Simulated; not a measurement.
MgMg2Sb2 in the CaAl2Si2-type structure was relaxed with 4 functionals, cell and atoms free, the symmetry of the start kept (meshes: PBE 6×6×4, r2SCAN 6×6×4, PBEsol 6×6×4, LDA 6×6×4). No spin polarisation. The prototype was imposed, so other structures may be more stable.

The PBEsol result:
```
CELL_PARAMETERS angstrom
4.55435 0.00000 0.00000
-2.27718 3.94418 0.00000
0.00000 0.00000 7.17075
ATOMIC_POSITIONS crystal
Mg 0.00000 0.00000 0.00000
Mg 0.33333 0.66667 0.63285
Mg 0.66667 0.33333 0.36715
Sb 0.33333 0.66667 0.22410
Sb 0.66667 0.33333 0.77590
```

The symmetry is P-3m1 (No. 164, trigonal); a = 4.554 Å, c = 7.171 Å in the conventional setting, 25.76 Å³ an atom. Around Mg lie 6 Sb at 3.08 Å; around Mg lie 4 Sb at 2.82–2.93 Å; around Sb lie 7 Mg at 2.82–3.08 Å.

Problem. Order the functionals by the relaxed volume, smallest first.
A. r2SCAN
B. PBEsol
C. PBE
D. LDA

Solution. D (24.95 Å³/atom), B (25.76 Å³/atom), A (26.19 Å³/atom), C (26.61 Å³/atom).

Problem. What lattice does PBE give?

Solution. a = 4.599 Å, c = 7.262 Å; the volume differs by +3.3 % from PBEsol's. Mg is surrounded by 6 Sb at 3.12 Å; Mg is surrounded by 4 Sb at 2.85–2.95 Å; Sb is surrounded by 7 Mg at 2.85–3.12 Å.

Problem. How does the cell change with LDA?

Solution. a = 4.502 Å, c = 7.107 Å; the volume differs by -3.2 % from PBEsol's. Mg has 6 Sb at 3.05 Å; Mg has 4 Sb at 2.79–2.90 Å; Sb has 7 Mg at 2.79–3.05 Å.

Problem. Held at the r2SCAN cell, what mean stress does LDA find, and does its sign point to its own minimum?

Solution. Yes. LDA -2.04 GPa, and its relaxed volume is -4.7 % from r2SCAN's. Compression counts positive, so a positive stress asks for a larger cell.

Wall times with 5 atoms in the input: LDA single point, 2.2 s; PBE band structure, 5 s; PBEsol relaxation, 5.9 s; LDA relaxation, 9 s; PBE relaxation, 11 s; r2SCAN relaxation, 18 s. They ran on 4 threads of Arm Neoverse V1. Launch command: `dft run input.yaml --threads 4 --pin off --max-ram 7372MiB --backend cpu --events-out ev --progress --plain --runs-dir out`. The times give a sense of scale, and aren't a controlled comparison. The hosts were shared with other jobs. The program was a development build.
